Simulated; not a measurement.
Stability test of a Cs₃Mn cell

The calculation used DFT PBE, scalar-relativistic, plane waves, PAW. Settings: cutoff 420 eV, Γ-centred mesh 8×8×8 on the computed 4-atom cell, Gaussian smearing of 0.10 eV; collinear spin from starting moments 0 0 0 5.14 μB.

The cell below (4 atoms, Pm-3m (No. 221)) is relaxed within its symmetry. It is a trial structure, and others of Cs₃Mn can lie lower.

```yaml
crystal:
  lattice:
    - [6.62634, 0.00000, 0.00000]
    - [0.00000, 6.62634, 0.00000]
    - [0.00000, 0.00000, 6.62634]
  atoms:
    - { symbol: Cs, position: [0.00000, 0.50000, 0.50000] }
    - { symbol: Cs, position: [0.50000, 0.00000, 0.50000] }
    - { symbol: Cs, position: [0.50000, 0.50000, 0.00000] }
    - { symbol: Mn, position: [0.00000, 0.00000, 0.00000] }
```

For the test a repeat of it with 8 atoms was strained at random by about 1.5 %, the atoms were moved at random (σ = 0.10 Å), and all was relaxed without symmetry on a coarse k mesh with 0.1 eV smearing.

The k mesh leaves about 4 meV/atom of noise in metals.

(1) Does it come back?

## Answers

(1) It returns to Pm-3m (No. 221), within 1 meV/atom of the start's energy. So it is a local minimum, stable against the distortions that fit this cell and this draw; softer or longer ones aren't excluded.

Cost: 3 runs of about 9 core-minutes in all, on AMD EPYC 9R45 (Zen 5) (shared hosts).